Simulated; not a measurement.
Relaxing cobalt (beta-Sn type)

Theory: DFT, LDA (PW92), plane waves (420 eV) with PAW, scalar-relativistic. (PAW data from PBE, frozen cores regenerated.)

k-point mesh 15×15×10, Fermi-Dirac smearing 0.1 eV, no spin polarisation. Cell and atoms relax.

Starting structure:

```yaml
crystal:
  lattice:
    - [-2.1999784191, 2.1999784191, 1.2011882168]
    - [2.1999784191, -2.1999784191, 1.2011882168]
    - [2.1999784191, 2.1999784191, -1.2011882168]
  atoms:
    - { symbol: Co, position: [0.0, 0.0, 0.0] }
    - { symbol: Co, position: [0.75, 0.25, 0.5] }
hamiltonian:
  xc: lda
  pseudopotentials:
    kind: paw
    paw:
      Co: "pseudopotentials/Co.paw"
basis:
  ecutwfc: 420
  fft_grid_basis: typed
kpoints:
  mp_grid: { grid: [15, 15, 10], shift: [0, 0, 0] }
magnetization:
  spin_polarized: false
scf:
  occupations: { method: fermi_dirac, width: 0.1 }
relax:
  max_steps: 60
  f_tol: 0.01
  cell: {}
```

What cell does the relaxation end in?

Cmcm with a = 2.356 Å, b = 7.218 Å, c = 2.376 Å; 10.10 Å³ per atom against 11.63 at the start (-13.1 %).

The cell has left the beta-Sn structure type; it ends in Cmcm.

How much energy does the relaxation gain?

433.2 meV per atom.

Path of the relaxation (the plane waves are chosen anew near the end, which can shift the energy a little):

```
step  E − E(final) (meV/atom)  V (Å³/atom)  P (GPa)  max force (eV/Å)
   0                   433.24       11.627   -20.29             0.000
   1                   363.95       10.969    -9.69             0.000
   2                   345.08       10.397     3.36             0.001
   3                   343.96       10.534    -0.15             0.000
   4                   343.92       10.528     0.02             0.000
   5                   343.91       10.529     0.01             0.001
   6                   343.91       10.529     0.00             0.001
   7                   343.91       10.531    -0.04             0.004
   8                   343.91       10.529     0.00             0.003
   9                   343.42       10.528     0.04             0.018
  10                   331.02       10.509     0.08             0.103
  11                   291.59       10.459    -0.10             0.174
  12                   241.09       10.343     1.09             0.087
  13                   205.02       10.225     3.21             0.242
  14                   157.02       10.178     3.03             0.568
  15                    75.62       10.055     1.14             0.431
  16                    36.29        9.897     2.26             0.242
  17                    33.70        9.923     1.05             0.024
  18                    33.73        9.974    -0.80             0.007
  19                    33.61        9.948     0.18             0.002
  20                    33.61        9.953    -0.01             0.000
  21                     7.62        9.953     4.64             0.011
  22                     0.88       10.063     1.09             0.004
  23                     0.47       10.097     0.03             0.000
  24                     0.46       10.098     0.00             0.000
```

The k-point mesh keeps fewer symmetry operations than the starting structure has, so the cell can leave it.

Spin polarisation is off here; a magnetic state may lie lower.

Timing: the run behind this (2 atoms in its input) took 4.1 min (wall time) on 2 threads (processor not recorded). The program was a development build.
